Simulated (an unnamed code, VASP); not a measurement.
Two plane-wave programs on Li2O

```
CELL_PARAMETERS angstrom
4.67528 2.69927 2.93144
-4.67528 2.69927 2.93144
0.00000 -5.39855 2.93144
ATOMIC_POSITIONS crystal
Li 0.63441 0.00000 0.36559
Li 0.65887 0.50000 0.34113
Li 0.50000 0.34113 0.65887
Li 0.00000 0.36559 0.63441
Li 0.36559 0.63441 0.00000
Li 0.34113 0.65887 0.50000
O 0.71279 0.28721 0.50000
O 0.50000 0.71279 0.28721
O 0.28721 0.50000 0.71279
```

Alike in both runs: functional PBE; k mesh 6 × 6 × 6; occupations gaussian, width 0.02 eV; no spin polarisation.

The unnamed code relaxed the structure, and its values are those at the end. VASP's run is a single point on that final structure, the one shown.

|  | VASP | unnamed code |
| --- | --- | --- |
| version | VASP 6.6.1 | unnamed code |
| potentials or method | VASP PAW PBE potentials, release 64 (Li_sv, O) | scalar-relativistic, plane waves, PAW |
| plane-wave cutoff (eV) | 520 | 420 |
| valence electrons in the cell | 36 | 36 |

```csv
,VASP,unnamed code,unnamed code less VASP
gap on the k mesh at the Fermi level (eV),2.56,2.56,-0.004
least direct gap on the mesh (eV),2.68,2.68,-0.003
rms of the force components (eV/Å),0.013,0.000,-0.0127
```

The unnamed code warned: «xc_potential_rough_in_thin_density».

 A k mesh can miss the band edges. A hybrid or GW would open this gap; PBE tends to underestimate it.

How long it took:

- unnamed code: 88 s of wall time on 1 thread of an Arm Neoverse V1, started by `dft run input.yaml --threads 1 --pin off --max-ram 2560MiB --backend cpu --events-out ev --progress --plain --runs-dir out`.

Each run was timed once on a host shared with other jobs, which can slow it. The unnamed code's time covers its whole relaxation, of 5 steps. The unnamed code was a development build.
